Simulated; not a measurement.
CaLu₂Pd₃C₃: a bulk modulus from differences

It was reached by relaxing an invented guess, and it needn't be the stable form of this composition.

The calculation used DFT PBE, scalar-relativistic, plane waves, PAW. Plane waves to 420 eV, a 6×6×6 mesh through Γ for the 9-atom cell and 0.10 eV Gaussian smearing; no spin polarisation.

```
Ca Lu Pd C
1.0
     5.57938    0.00000    0.00000
    -2.78969    4.83188    0.00000
     0.00000    0.00000    5.10900
Ca Lu Pd C
1 2 3 3
Direct
  0.00000 0.00000 0.00000
  0.33333 0.66667 0.50000
  0.66667 0.33333 0.50000
  0.48835 0.00000 0.00000
  0.51165 0.51165 0.00000
  0.00000 0.48835 0.00000
  0.15434 0.00000 0.50000
  0.84566 0.84566 0.50000
  0.00000 0.15434 0.50000
```

The cell was set to several volumes, with shape and atoms relaxed at each where symmetry leaves them free. Pressure is positive in compression, and energies count from the lowest row. No row has a gap on its mesh.

| row | V (Å³/atom) | P (GPa) | ΔE (meV/atom) |
| --- | --- | --- | --- |
| 1 | 13.467 | 18.67 | 94.7 |
| 2 | 13.926 | ? | ? |
| 3 | 14.385 | 7.75 | 20.8 |
| 4 | 14.845 | 3.54 | 4.9 |
| 5 | 15.304 | -0.01 | 0.0 |
| 6 | 15.763 | -2.99 | 4.5 |
| 7 | 16.222 | -5.47 | 16.8 |
| 8 | 16.834 | -8.14 | 43.1 |

Problem. Find B = −V·ΔP/ΔV from rows 4 and 6 and from rows 1 and 3, and from the two its slope B′ and its value B0 at zero pressure.

Solution. Rows 4 and 6 give −(14.845 + 15.763)/2 × (-2.99 − (3.54))/(15.763 − 14.845) = 108.9 GPa at a mean pressure of 0.27 GPa. Rows 1 and 3 give −(13.467 + 14.385)/2 × (7.75 − (18.67))/(14.385 − 13.467) = 165.7 GPa at a mean pressure of 13.21 GPa. So B′ = (165.7 − 108.9)/(13.21 − (0.27)) = 4.39 and B0 = 108.9 − 4.39 × (0.27) = 107.7 GPa. A third-order Birch–Murnaghan fit to all the energies gives B0 = 108.0 GPa and B′ = 4.8.

Problem. Estimate the pressure and energy of row 2.

Solution. From row 5, V0 = 15.304 × (1 + (-0.01)/107.7) = 15.303 Å³/atom. Murnaghan's form P = (B0/B′)·[(V0/V)^B′ − 1] gives (107.7/4.39) × [(15.303/13.926)^4.39 − 1] = 12.58 GPa; the computed pressure is 12.74 GPa, so the estimate is off by -0.16 GPa. The work of compression from row 3, with the mean of the two pressures, gives ΔE = 20.8 + (12.58 + 7.75)/2 × (14.385 − 13.926)/160.2 × 1000 = 49.9 meV/atom (1 eV/Å³ = 160.2 GPa); the computed value is 50.0 meV/atom.

All volumes keep the k mesh of the relaxed cell. A structure relaxed within its symmetry needn't be a true minimum.

Wall-clock times with 9 atoms in the input, where recorded: PBE fixed-volume relaxation (7 runs), 4.5 to 5.5 min each; PBE cell relaxation (2 runs), 6.1 to 8.4 min each. They ran on one thread of Intel Xeon at 2.5 GHz (Skylake/Cascade Lake). Launch command: `dft run input.yaml --threads 1 --pin off --max-ram 2560MiB --backend cpu --events-out ev --progress --plain --runs-dir out`. Each time covers all that its run computed. The hosts were shared, so the times are rough. The program was a development build.
